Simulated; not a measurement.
Theory: DFT PBE, scalar-relativistic, plane waves, PAW. Settings: cutoff 420 eV, Γ-centred meshes spaced at most about 0.3 Å⁻¹, and about 0.25 Å⁻¹ or finer for metals (2π included), Gaussian smearing. No spin polarisation.

Temperature and zero-point effects are left out.

Two forms of B3Pd were relaxed alike.

1.

```
B Pd
1.0
    -1.46180    2.39102    4.31744
     1.46180   -2.39102    4.31744
     1.46180    2.39102   -4.31744
B Pd
3 1
Direct
  0.66676 0.00000 0.66676
  0.33324 0.00000 0.33324
  0.50000 0.50000 0.00000
  0.00000 0.50000 0.50000
```

2.

```
B Pd
1.0
     2.92245    0.00000    0.00000
    -1.46123    2.53092    0.00000
     0.00000    0.00000    9.27373
B Pd
6 2
Cartesian
  0.0000 0.0000 7.2763
  0.0000 1.6873 8.6396
  1.4612 0.8436 8.0706
  0.0000 0.0000 1.9974
  1.4612 0.8436 0.6341
  0.0000 1.6873 1.2031
  0.0000 1.6873 3.4625
  1.4612 0.8436 5.8112
```

Question: Which is lower in energy, and by how much?

Answer: Cell 2 is lower, by 57 meV/atom. Cell 1 has space group Immm (No. 71), 15.1 Å³/atom and no gap on its mesh; cell 2 has space group P-3m1 (No. 164), 8.6 Å³/atom and no gap. Counting B atoms around Pd (those within 1.25 times the shortest such distance or 1.15 times the sum of covalent radii, 1.27 where that leaves under three; a plus sign parts nearer from farther groups), cell 1 has Pd 4+2 and cell 2 has Pd 4. Cell 1 holds B–B chains (shortest 1.59 Å); cell 2 holds B–B nets (shortest 1.78 Å). Even the lower one lies +0.23 eV/atom against the reference forms of the elements (uncorrected), so neither is stable at this level. In cell 1, B on a site of symmetry m2m has 3 B at 1.59–1.67 Å and 2 Pd at 2.16 Å; B on a site of symmetry mmm is surrounded by 4 B at 1.67 Å and 2 Pd at 2.39 Å; Pd is surrounded by 4 B at 2.16 Å and 2 B at 2.39 Å. In cell 2, around B on its first site lie 3 B at 1.86 Å, 3 B at 2.17 Å and 3 Pd at 2.23 Å; B on its second site has 4 B at 1.78–1.84 Å and 6 B at 2.11–2.17 Å; around Pd lie 4 B at 2.23–2.26 Å; 1 more site not described. Both come from invented guesses. The lowest form computed isn't among them: it has space group P-3m1 (No. 164), 8.5 Å³/atom and lies 56 meV/atom below the best shown.

No dispersion correction is applied, so the spacing and binding between layers, chains or molecules are poorly described (Immm), and this can change margins and order among such cells. Cells relaxed within their symmetry can be saddle points. Some candidate types were left out of the draw beforehand, so a known form may be missing.
